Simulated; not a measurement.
## Two states of LiFe2S4

```
S Li Fe
1.0
     4.94928    2.83052    0.01747
    -1.70389    2.92428    0.00103
     3.34151   -0.03610    6.01673
S Li Fe
4 1 2
Cartesian
  -0.0249 1.9291 1.4429
  3.2970 1.8599 1.3954
  3.2935 3.8565 4.6040
  6.6134 3.8143 4.5990
  1.5706 2.8925 3.0742
  3.3510 0.0067 5.9516
  1.6255 2.8473 0.0857
```

Level: PBE; 420 eV; 4×6×3 (shifted by 0.5, 0, 0 steps) mesh; gaussian occupations (width 0.0509 eV); the program, fixed geometry.

State A: Fe6 up, Fe7 up (collinear spin). State B: Fe6 up, Fe7 down (collinear spin).

Question: Which state is lower, and how do they differ?

Answer: State A is lower by 10.8 meV an atom at zero smearing.

| state | free energy (meV/atom) | largest moment in a small sphere (μB) | net moment (μB/cell) | gap on mesh (eV) | pressure (GPa) | largest force (eV/Å) |
| --- | --- | --- | --- | --- | --- | --- |
| A | 0.0 | 1.51 | 3.14 | metal | -7.6 | 1.95 |
| B | 10.7 | 2.15 | 0.25 | metal | -5.3 | 1.76 |

Origin: a cell with a point defect, so it need not be a known compound. Caveats: semilocal functionals often miss the gap of such magnets; the k mesh is coarse if the cell is a metal; atoms or cell far from equilibrium.

Of two timed runs behind this (inputs of 7 atoms), the shorter took 2.1 min of wall time and the longer 2.3 min, on one thread (processor not recorded). The program was a development build.
